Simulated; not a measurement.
## What DFT gives for BaAg2SnSe4

```
Ba Sn Ag Se
1.0
    -3.63553    4.14054    3.49627
     3.63553   -4.14054    3.49627
     3.63553    4.14054   -3.49627
Ba Sn Ag Se
1 1 2 4
Cartesian
  0.0000 0.0000 0.0000
  0.0000 4.1405 0.0000
  3.6355 1.6902 0.0000
  0.0000 2.4504 3.4963
  1.4128 2.7485 1.4097
  -1.4128 5.5326 1.4097
  5.0483 1.3920 2.0866
  2.2228 -1.3920 2.0866
```

Single point with r2SCAN, no spin polarisation. Cutoff 500 eV, PAW datasets, 5×5×5 Γ-centred k mesh, methfessel-paxton filling (width 0.0303 eV).

Task: Describe some of the short contacts.

Result: Sn–Se at 2.43 Å: least valence density 0.60 e/Å³ and ELF 0.52 there. Ag–Se at 2.54 Å: least valence density 0.44 e/Å³ and ELF 0.32 there. Ba–Se at 3.35 Å: least valence density 0.12 e/Å³ and ELF 0.12 there, a closed-shell (ionic or weak) contact. These are pseudo-fields; inside the PAW spheres they differ from the all-electron ones.

Task: Metal or insulator? Give the gap.

Result: The gap is 0.67 eV, indirect (the least direct gap found is 1.39 eV).

Task: Which element gives electrons and which takes them?

Result: Bader charges in e: Ba +1.49, Ag +0.29, Sn +1.36, Se -0.86. In the mean Ba gives up most and Se takes most.

Task: Is the cell too large or too small?

Result: The pressure is 5.8 GPa (compression positive), so with the atoms held at these fractions the cell would first expand; the forces are large, so a full relaxation may end otherwise. The principal stresses 4.7, 6.1, 6.6 GPa differ, so its shape would change too.

Origin: a known structure type with other elements, at an estimated volume, so it need not be a known compound. Caveats: no spin-orbit coupling, which can shift this gap by tenths of an eV.

Run time: the run behind this (8 atoms in its input) took 2.3 min (wall time) on one thread (processor not recorded). The program was a development build.
